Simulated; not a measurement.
**Relaxation of CuF2, rutile type**

The start is CuF2, rutile type, a known structure type filled with other elements, at an estimated volume. Where does it settle when we relax the atoms in a fixed cell, and what is it like there?

All numbers below are computed with an electronic-structure code (DFT, PBE, collinear spin, plane waves, PAW).

**1. The cell**

The structure is tetragonal, space group P4_2/mnm (No. 136). Conventional cell: a = 4.814 Å, b = 4.814 Å, c = 3.165 Å, α = 90.00°, β = 90.00°, γ = 90.00°. Cu (site symmetry mmm) is surrounded by 6 F at 2.07 Å. F (site symmetry m2m) is surrounded by 3 Cu at 2.07 Å.

Structure file:

```cif
data_structure
_symmetry_space_group_name_H-M 'P 1'
_symmetry_Int_Tables_number 1
_cell_length_a 4.8142
_cell_length_b 4.8142
_cell_length_c 3.1646
_cell_angle_alpha 90.000
_cell_angle_beta 90.000
_cell_angle_gamma 90.000
_cell_volume 73.34
loop_
_atom_site_label
_atom_site_type_symbol
_atom_site_fract_x
_atom_site_fract_y
_atom_site_fract_z
_atom_site_occupancy
Cu1 Cu 0.00000 0.00000 0.00000 1
Cu2 Cu 0.50000 0.50000 0.50000 1
F1 F 0.30400 0.30400 0.00000 1
F2 F 0.69600 0.69600 0.00000 1
F3 F 0.80400 0.19600 0.50000 1
F4 F 0.19600 0.80400 0.50000 1
```

The first density is read from a saved solution for the starting cell.

**2. Relaxing**

Contents of input.yaml:

```yaml
crystal:
  lattice:
    - [4.81416183, 0.0, 0.0]
    - [0.0, 4.81416183, 0.0]
    - [0.0, 0.0, 3.16459735]
  atoms:
    - { symbol: Cu, position: [0.0, 0.0, 0.0], spin: 1.0 }
    - { symbol: Cu, position: [0.5, 0.5, 0.5], spin: 1.0 }
    - { symbol: F, position: [0.304, 0.304, 0.0] }
    - { symbol: F, position: [0.696, 0.696, 0.0] }
    - { symbol: F, position: [0.804, 0.196, 0.5] }
    - { symbol: F, position: [0.196, 0.804, 0.5] }
kpoints:
  mp_grid: { grid: [5, 5, 7], shift: [0, 0, 0] }
magnetization:
  spin_polarized: true
scf:
  occupations: { method: fermi_dirac, width: 0.0534 }
  lower_state_search: "off"
hamiltonian:
  pseudopotentials: { kind: paw }
  xc: pbe
basis:
  ecutwfc: 420
  fft_grid_basis: typed
relax:
  max_steps: 80
output:
  forces: true
  stress: true
  eigenvalues: true
  bader: true
  populations: true
  elf: true
  write_potential: true
  volumetric_format: npy
  dos:
    e_range: [-12, 8]
    de: 0.05
    projected: { site_lists: { Cu: [Cu], F: [F] } }
  write_density: true
checkpoint:
  read: saved_state
```

Run with:

```
dft run input.yaml --threads 2 --pin off --max-ram 4096MiB --backend cpu --events-out ev --progress --plain --runs-dir out
```

Q: Predict the outcome of this session. Wanted: moves; energy gained; largest move; pressure left in the fixed cell; character; gap of spin up; Bader charges; net moment; largest moment.

As calculated:

| quantity | value |
| --- | --- |
| moves | 3 |
| energy gained | 1.8 meV/atom |
| largest move | 0.04 Å (F) |
| space group (0.01 Å), before / after | P4_2/mnm / P4_2/mnm |
| pressure left in the fixed cell | -2.6 GPa |
| character | half-metal |
| density of states, mean within 0.25 eV of the Fermi level | 2.3 per eV per cell |
| gap of spin up | 3.20 eV |
| Bader charges | Cu +1.34, F -0.67 e |
| net moment | 2.00 μB per cell |
| largest moment | 0.73 μB on Cu (Bader basin) |

In words: In the fixed cell the largest move of an atom is 0.04 Å; the energy fell by 1.8 meV per atom. The fixed cell still holds a mean pressure of -2.6 GPa, so it would shrink if let free. With 16 symmetry operations imposed, the end may be a saddle point towards distortions that break them. It is a half-metal: only one spin has states at the Fermi level; within 0.25 eV of the Fermi level the density of states averages 2.3 per eV per cell, mostly Cu d (71 %) and F p (27 %). By Bader's partition Cu gives up most (+1.34 e) and F takes most (-0.67 e). Spin sits mostly on Cu (0.73 μB); the arrangement is parallel, with 2.00 μB net per cell.

Keep in mind: a 3d oxide or halide that comes out metallic without a U or exact exchange, which may be an insulator in nature; one start, so the state may not be the lowest; the SCF threshold is loose for a stress.

Run time: the run behind this (6 atoms in its input) took 67 s of wall time on 2 threads of Intel Xeon Platinum 8259CL (Skylake/Cascade Lake), with a peak memory of 0.46 GiB. The host was shared with other jobs. The program was a development build.
